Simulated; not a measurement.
## PbW2 under compression: one row to predict

The structure comes from a generated guess, relaxed at this level; another structure or a mixture of phases may lie lower.

These are results of DFT PBE, scalar-relativistic, plane waves, PAW, not measurements. Plane waves to 420 eV, an 8×8×6 mesh through Γ for the 6-atom cell and 0.10 eV Gaussian smearing; no spin polarisation.

```yaml
crystal:
  lattice:
    - [4.28940, 0.00000, 0.00000]
    - [0.00000, 4.28940, 0.00000]
    - [0.00000, 0.00000, 6.93005]
  atoms:
    - { symbol: Pb, position: [0.00000, 0.50000, 0.65889] }
    - { symbol: Pb, position: [0.50000, 0.00000, 0.34111] }
    - { symbol: W, position: [0.00000, 0.00000, 0.00000] }
    - { symbol: W, position: [0.50000, 0.50000, 0.00000] }
    - { symbol: W, position: [0.00000, 0.50000, 0.21893] }
    - { symbol: W, position: [0.50000, 0.00000, 0.78107] }
```

The cell was set to several volumes, with shape and atoms relaxed at each where symmetry leaves them free. Pressure is positive in compression, and energies count from the lowest row. No row has a gap on its mesh.

| row | V (Å³/atom) | P (GPa) | ΔE (meV/atom) |
| --- | --- | --- | --- |
| 1 | 18.701 | 18.62 | 131.3 |
| 2 | 19.338 | 12.67 | 69.7 |
| 3 | 19.976 | ? | ? |
| 4 | 20.613 | 3.56 | 6.9 |
| 5 | 21.251 | 0.00 | 0.0 |
| 6 | 21.889 | -2.87 | 5.9 |
| 7 | 22.526 | -4.98 | 21.9 |
| 8 | 23.376 | -6.32 | 52.9 |

Problem. Find B = −V·ΔP/ΔV from rows 4 and 6 and from rows 1 and 2, and from the two its slope B′ and its value B0 at zero pressure.

Solution. Rows 4 and 6 give −(20.613 + 21.889)/2 × (-2.87 − (3.56))/(21.889 − 20.613) = 107.1 GPa at a mean pressure of 0.34 GPa. Rows 1 and 2 give −(18.701 + 19.338)/2 × (12.67 − (18.62))/(19.338 − 18.701) = 177.7 GPa at a mean pressure of 15.64 GPa. So B′ = (177.7 − 107.1)/(15.64 − (0.34)) = 4.61 and B0 = 107.1 − 4.61 × (0.34) = 105.5 GPa. A third-order Birch–Murnaghan fit to all the energies gives B0 = 100.7 GPa and B′ = 5.9.

Problem. Estimate the pressure and energy of row 3.

Solution. From row 5, V0 = 21.251 × (1 + (0.00)/105.5) = 21.251 Å³/atom. Murnaghan's form P = (B0/B′)·[(V0/V)^B′ − 1] gives (105.5/4.61) × [(21.251/19.976)^4.61 − 1] = 7.55 GPa; the computed pressure is 7.80 GPa, so the estimate is off by -0.25 GPa. The work of compression from row 4, with the mean of the two pressures, gives ΔE = 6.9 + (7.55 + 3.56)/2 × (20.613 − 19.976)/160.2 × 1000 = 29.0 meV/atom (1 eV/Å³ = 160.2 GPa); the computed value is 29.5 meV/atom.

Spin–orbit coupling, which can matter for Pb and W, is left out. All volumes keep the k mesh of the relaxed cell. A later test with randomly moved atoms came back to the same energy, though modes that don't fit the test's cell weren't probed.

Wall times with 6 atoms in the input, where recorded: PBE cell relaxation (2 runs), 36 s to 2.7 min each; PBE fixed-volume relaxation (7 runs), 1.9 to 3.4 min each. They ran on one thread of Arm Neoverse V1. Launch command: `dft run input.yaml --threads 1 --pin off --max-ram 2560MiB --backend cpu --events-out ev --progress --plain --runs-dir out`. Each time covers all that its run computed. The hosts were shared with other jobs. The program was a development build.
